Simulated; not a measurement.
Input

```yaml
crystal:
  lattice:
    - [0.0, 2.5172988708, 2.5172988708]
    - [2.5172988708, 0.0, 2.5172988708]
    - [2.5172988708, 2.5172988708, 0.0]
  atoms:
    - { symbol: Co, position: [0.125, 0.125, 0.125], spin: 1.917 }
    - { symbol: Co, position: [0.875, 0.875, 0.875], spin: 1.917 }
hamiltonian:
  xc: r2scan
  pseudopotentials:
    kind: paw
    paw:
      Co: "pseudopotentials/Co.paw"
basis:
  ecutwfc: 500
  fft_grid_basis: typed
kpoints:
  mp_grid: { grid: [6, 6, 6], shift: [0, 0, 0] }
magnetization:
  spin_polarized: true
scf:
  occupations: { method: fermi_dirac, width: 0.1 }
```

and its output:

```
Engine: dft, aarch64-unknown-linux-gnu
Pseudopotentials: kind: paw
Pseudopotential: Co, paw, valence charge 17, recommended cutoff 500 eV (meta_gga) 
Functional definition: r2SCAN
  parameter k0 = 0.174
  parameter k1 = 0.065
  parameter a1 = 4.9479
  exchange = r2scan_x(k0 = k0, k1 = k1, a1 = a1)
  correlation = r2scan_c
Crystal: 2 atoms, lattice volume = 31.903 Å³
Basis set: ecut = 500 eV, 869 PW (Γ), exchange–correlation on 108×108×108 points (64 copies of the dense FFT grid, shifted against one another)
Bands: 23, of which v1, the nominal top of the filled ones, is band 17 counted from 1 (16 counted from 0)
Symmetry: 48 space group operations
Space group: Fd-3m (ITA 227), of the structure as read, at distance tolerance 3.2e-5 Å
Magnetic group: BNS 227.128 (UNI 1630), of the structure as read, at distance tolerance 3.2e-5 Å
k-points: 16 of 216
Non-local potential: Co, projectors of the file, l = 0: 3, l = 1: 2, l = 2: 3, l = 3: 1
PAW form: soft (Blöchl's): semilocal exchange-correlation on the pseudo side does not see the compensation charge
PAW frozen core: Co, regenerated for the run's functional (the file was generated under x = pbe(κ = 0.804, μ = 0.2195149727645171), c = pbe(β = 0.06672455060314922))
PAW one-centre angular grid: Co, 590 points (default); XC on 160 Gauss nodes
Initial density: superposition of atomic densities (chi_scale 0.1, normalization cell)
Starting moments: Σ|m| = 3.834 μB on 2 of 2 sites
Initial wavefunctions: pseudopotential atomic-orbital guess
Functional: x = r2scan, c = r2scan; τ floored in thin density (d = 2e-4 eV/Å³)
iter 1 solved again at ethr=7.06e-4 eV; its pass at ethr=3.10e-3 eV (dr2=2.40e-1 eV) is discarded
SCF iter   1: F=—  HF=-10258.137022 eV  |F-HF|=—  |Δ(HF+E_count)|=         —  Δρ=5.66e-2 (↑3.02e-2 ↓5.66e-2)  dr2=2.55e-1  dr2_τ=7.62e-3  dr2_m=4.86e-1  M=3.819 μB ∫|m|=3.945 μB  β_m=1.00  ethr=7.06e-4  ⟨swp⟩=2.8  Hψ=4325  notcnv=0
Mixer restart at iter 1: flushing history
spin=Collinear: Kerker preconditioning applied to the charge; magnetization (m = ρ↑ − ρ↓) channel mixes plain (no charge-response kernel on spin).
SCF iter   2: F=—  HF=-10258.258774 eV  |F-HF|=—  |Δ(HF+E_count)|=         —  Δρ=6.01e-2 (↑2.13e-2 ↓6.01e-2)  dr2=4.15e-1  dr2_τ=9.05e-3  dr2_m=4.07e-1  M=4.232 μB ∫|m|=4.549 μB  β_m=1.00  ethr=7.06e-4  ⟨swp⟩=3.8  Hψ=1773  notcnv=0
Mixer restart at iter 2: flushing history
SCF iter   3: F=—  HF=-10260.287309 eV  |F-HF|=—  |Δ(HF+E_count)|=    2.03e0  Δρ=8.71e-2 (↑4.59e-2 ↓8.71e-2)  dr2=3.37e0  dr2_τ=6.81e-3  dr2_m=1.57e-1  M=3.664 μB ∫|m|=4.174 μB  β_m=1.00  ethr=1.47e-4  ⟨swp⟩=3.0  Hψ=1877  notcnv=0  defer=1
SCF iter   4: F=—  HF=-10260.173228 eV  |F-HF|=—  |Δ(HF+E_count)|=   1.14e-1  Δρ=2.53e-2 (↑2.28e-2 ↓2.53e-2)  dr2=6.74e-1  dr2_τ=2.58e-2  dr2_m=8.52e-4  M=3.644 μB ∫|m|=4.184 μB  β_m=1.00  ethr=1.47e-4  ⟨swp⟩=3.0  Hψ=1888  notcnv=0  defer=1  κ⁻¹=1.0e0(r=1)
SCF iter   5: F=—  HF=-10260.359734 eV  |F-HF|=—  |Δ(HF+E_count)|=   1.87e-1  Δρ=1.06e-2 (↑8.90e-3 ↓1.06e-2)  dr2=1.80e-1  dr2_τ=9.02e-4  dr2_m=5.05e-4  M=3.631 μB ∫|m|=4.168 μB  β_m=1.00  ethr=1.47e-4  ⟨swp⟩=2.8  Hψ=1762  notcnv=0  κ⁻¹=4.4e-2(r=2)
SCF iter   6: F=—  HF=-10260.383241 eV  |F-HF|=—  |Δ(HF+E_count)|=   2.35e-2  Δρ=7.13e-3 (↑6.60e-3 ↓7.13e-3)  dr2=8.63e-2  dr2_τ=1.03e-3  dr2_m=2.28e-4  M=3.621 μB ∫|m|=4.143 μB  β_m=1.00  ethr=1.47e-4  ⟨swp⟩=2.0  Hψ=1202  notcnv=0  κ⁻¹=2.2e-3(r=3)
SCF iter   7: F=—  HF=-10260.308821 eV  |F-HF|=—  |Δ(HF+E_count)|=   7.44e-2  Δρ=7.88e-3 (↑6.24e-3 ↓7.88e-3)  dr2=3.20e-2  dr2_τ=1.65e-4  dr2_m=2.18e-4  M=3.591 μB ∫|m|=4.071 μB  β_m=1.00  ethr=1.47e-4  ⟨swp⟩=2.9  Hψ=1415  notcnv=0  κ⁻¹=7.5e-5(r=4)
SCF iter   8: F=—  HF=-10260.378782 eV  |F-HF|=—  |Δ(HF+E_count)|=   7.00e-2  Δρ=4.03e-3 (↑2.22e-3 ↓4.03e-3)  dr2=7.87e-3  dr2_τ=5.06e-5  dr2_m=3.86e-4  M=3.614 μB ∫|m|=4.108 μB  β_m=1.00  ethr=9.40e-5  ⟨swp⟩=2.1  Hψ=1595  notcnv=0  defer=1  κ⁻¹=1.8e-5(r=5)
SCF iter   9: F=—  HF=-10260.378485 eV  |F-HF|=—  |Δ(HF+E_count)|=   2.97e-4  Δρ=1.40e-3 (↑1.13e-3 ↓1.40e-3)  dr2=7.71e-4  dr2_τ=2.34e-5  dr2_m=5.82e-5  M=3.626 μB ∫|m|=4.133 μB  β_m=1.00  ethr=2.31e-5  ⟨swp⟩=2.0  Hψ=1473  notcnv=0  defer=1  κ⁻¹=1.7e-5(r=6)
SCF iter  10: F=—  HF=-10260.370303 eV  |F-HF|=—  |Δ(HF+E_count)|=   8.18e-3  Δρ=2.94e-3 (↑1.98e-3 ↓2.94e-3)  dr2=3.77e-3  dr2_τ=1.89e-5  dr2_m=8.26e-5  M=3.630 μB ∫|m|=4.146 μB  β_m=1.00  ethr=2.27e-6  ⟨swp⟩=2.1  Hψ=1318  notcnv=0  defer=1  κ⁻¹=1.6e-5(r=7)
SCF iter  11: F=—  HF=-10260.382320 eV  |F-HF|=—  |Δ(HF+E_count)|=   1.20e-2  Δρ=9.88e-4 (↑9.87e-4 ↓9.88e-4)  dr2=6.73e-4  dr2_τ=1.48e-6  dr2_m=9.91e-7  M=3.619 μB ∫|m|=4.129 μB  β_m=1.00  ethr=2.27e-6  ⟨swp⟩=2.1  Hψ=1470  notcnv=0  defer=1  κ⁻¹=1.8e-6(r=8)
SCF iter  12: F=—  HF=-10260.382344 eV  |F-HF|=—  |Δ(HF+E_count)|=   2.43e-5  Δρ=7.34e-4 (↑5.21e-4 ↓7.34e-4)  dr2=2.68e-4  dr2_τ=7.11e-7  dr2_m=3.94e-6  M=3.619 μB ∫|m|=4.128 μB  β_m=1.00  ethr=1.98e-6  ⟨swp⟩=1.0  Hψ=752  notcnv=0  defer=1  κ⁻¹=3.7e-6(r=8)
SCF iter  13: F=—  HF=-10260.382218 eV  |F-HF|=—  |Δ(HF+E_count)|=   1.27e-4  Δρ=2.97e-4 (↑2.58e-4 ↓2.97e-4)  dr2=6.47e-5  dr2_τ=1.96e-7  dr2_m=2.38e-7  M=3.619 μB ∫|m|=4.127 μB  β_m=1.00  ethr=7.89e-7  ⟨swp⟩=1.8  Hψ=989  notcnv=0  defer=1  κ⁻¹=2.0e-6(r=8)
SCF iter  14: F=—  HF=-10260.382219 eV  |F-HF|=—  |Δ(HF+E_count)|=   1.43e-6  Δρ=7.50e-5 (↑5.09e-5 ↓7.50e-5)  dr2=1.70e-6  dr2_τ=6.45e-8  dr2_m=7.50e-8  M=3.620 μB ∫|m|=4.127 μB  β_m=1.00  ethr=1.90e-7  ⟨swp⟩=2.0  Hψ=990  notcnv=0  defer=1  κ⁻¹=1.0e-6(r=8)
SCF iter  15: F=—  HF=-10260.382221 eV  |F-HF|=—  |Δ(HF+E_count)|=   1.94e-6  Δρ=5.21e-5 (↑5.21e-5 ↓4.28e-5)  dr2=1.36e-6  dr2_τ=2.67e-8  dr2_m=9.05e-9  M=3.620 μB ∫|m|=4.127 μB  β_m=1.00  ethr=5.01e-9  ⟨swp⟩=2.0  Hψ=1159  notcnv=0  defer=1  κ⁻¹=1.6e-6(r=8)
SCF iter  16: F=—  HF=-10260.382224 eV  |F-HF|=—  |Δ(HF+E_count)|=   2.87e-6  Δρ=2.18e-5 (↑2.18e-5 ↓1.64e-5)  dr2=2.99e-7  dr2_τ=1.43e-9  dr2_m=3.64e-9  M=3.619 μB ∫|m|=4.127 μB  β_m=1.00  ethr=4.01e-9  ⟨swp⟩=2.0  Hψ=974  notcnv=0  defer=1  κ⁻¹=5.1e-7(r=8)
SCF iter  17: F=—  HF=-10260.382224 eV  |F-HF|=—  |Δ(HF+E_count)|=   8.44e-8  Δρ=6.68e-6 (↑6.68e-6 ↓4.20e-6)  dr2=1.71e-8  dr2_τ=3.50e-10  dr2_m=7.48e-10  M=3.619 μB ∫|m|=4.127 μB  β_m=1.00  ethr=8.78e-10  ⟨swp⟩=2.1  Hψ=1024  notcnv=0  defer=1  κ⁻¹=5.4e-7(r=8)
SCF iter  18: F=-10260.382224 eV  HF=-10260.382224 eV  |F-HF|=2.35e-8  |Δ(HF+E_count)|=   8.01e-9  Δρ=3.99e-6 (↑3.50e-6 ↓3.99e-6)  dr2=8.53e-9  dr2_τ=2.52e-10  dr2_m=3.92e-11  M=3.619 μB ∫|m|=4.127 μB  ethr=5.03e-11  ⟨swp⟩=1.1  Hψ=1925  notcnv=0
SCF 1 converged in 18 iterations: F = -10260.382224 eV  dr2 = 8.53e-9
this state was not tested for a lower state beside it, because the mixer in use, unlike msr1, does not test its closes by its own steps (another_mixer; see scf.mixing.algorithm and scf.lower_state_search)
SCF converged after 18 iterations
Magnetization: 3.6193 μB (18.8097 up, 15.1903 down)
Absolute magnetization: 4.1316 μB (∫|ρ↑−ρ↓|, with the PAW one-centre terms)
Spin contamination: 0.1507 ħ² per cell (⟨S²⟩ above its minimum at these occupations)
Per-site moments (μB) at R_I (Å): [(1.903277643871731, 0.899268468050156), (1.9032776438717305, 0.899268468050156)]
Free energy (F): -10260.382224 eV
Harris-Foulkes:  -10260.382224 eV  (|F-HF|=2.35e-8)
Internal energy: -10260.338736 eV  (E = F + TS)
E sigma→0 (E₀):  -10260.360480 eV
Entropy (-TS):   -0.043488 eV (-21.744 meV/atom)
Fermi energy:    11.364631 eV
--- Per-component energies (eV) ---
  E_band       = -780.244157
  E_kinetic    = 910.084332
  E_local      = -7386.201231  (includes V_loc(G=0)·N_el)
  E_nonlocal   = 921.569267
  E_hartree    = 3115.848736
  E_xc         = -311.860254
  E_vxc        = -455.210572  (∫ρ·V_xc dr)
  E_paw        = -3056.569991  (= ΣΔE_a)
  E_vpaw       = -1031.645608  (= ΣTr[D̂ρ^β])
  E_aug_tail   = 0.000069  (compensation charges beyond the density's cutoff)
  E_vtau       = 29.471796  (kinetic-family band-sum trace: ∫τ·v_τ [+ j·A + Jᵃ·Aᵃ] dr)
  E_ewald      = -4452.619251
  E_core_change = -0.590412  (= ΣΔE_core)
  E_smearing   = -0.043488  (= −TS)
  E_closure    = 0.000000  (closes the sum)
  Σ components = -10260.382224   (vs F -10260.382224, Δ=0.00e0)
```

Launched by

```sh
dft run input.yaml --threads 4 --pin off --max-ram 8192MiB --backend cpu --events-out ev --progress --plain --runs-dir out
```

On 4 threads of Arm Neoverse V2 (shared host) this took about 2.2 s of wall time and 7.4 s of CPU time, with 0.37 GiB at the peak.
